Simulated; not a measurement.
Computed with DFT PBE, scalar-relativistic, plane waves, PAW. Settings: cutoff 420 eV, Γ-centred meshes spaced at most about 0.3 Å⁻¹, and about 0.25 Å⁻¹ or finer for metals (2π included), Gaussian smearing. No spin polarisation.

These are static total energies at zero pressure.

Question: Which of these relaxed structures of LaBe is the lowest in energy?
A.

```xyz
4
Lattice="1.8370 1.0606 8.2609 -1.8370 1.0606 8.2609 0.0000 -2.1212 8.2609" Properties=species:S:1:pos:R:3 pbc="T T T"
La    0.0000    0.0000    6.7726
La    0.0000    0.0000   18.0101
Be    0.0000    0.0000    3.7289
Be    0.0000    0.0000   21.0539
```

B.

```xyz
2
Lattice="3.5986 0.0000 0.0000 0.0000 3.5986 0.0000 0.0000 0.0000 3.5986" Properties=species:S:1:pos:R:3 pbc="T T T"
La    0.0000    0.0000    0.0000
Be    1.7993    1.7993    1.7993
```

C.

```xyz
4
Lattice="5.0599 0.0000 0.0000 -2.5299 4.3820 0.0000 0.0000 0.0000 4.1356" Properties=species:S:1:pos:R:3 pbc="T T T"
La    0.0000    2.9213    1.0339
La    2.5299    1.4607    3.1017
Be    0.0000    0.0000    0.0000
Be    0.0000    0.0000    2.0678
```

D.

```xyz
2
Lattice="0.0000 3.0321 3.0321 3.0321 0.0000 3.0321 3.0321 3.0321 0.0000" Properties=species:S:1:pos:R:3 pbc="T T T"
La    3.0321    3.0321    3.0321
Be    0.0000    0.0000    0.0000
```

Answer: C. The next of these, B, lies 130 meV/atom higher. Forms: C P6_3/mmc; B caesium chloride type, Pm-3m; A R-3m; D rock salt type, Fm-3m. Counting all near atoms (those within 1.25 times the shortest distance at each site; a plus sign parts nearer from farther groups): C has La 6+6, Be 2; B has La 8+6, Be 8+6; A has La 4+9, Be 3; D has La 6, Be 6. All come from invented guesses. Shaken at random and relaxed again, B came back. Even the lowest of the cells shown lies +0.11 eV/atom against the elements.

Cells without such a test can be saddle points. Some structure types and database cells were kept out of the candidates from the start, so a known form may be missing.
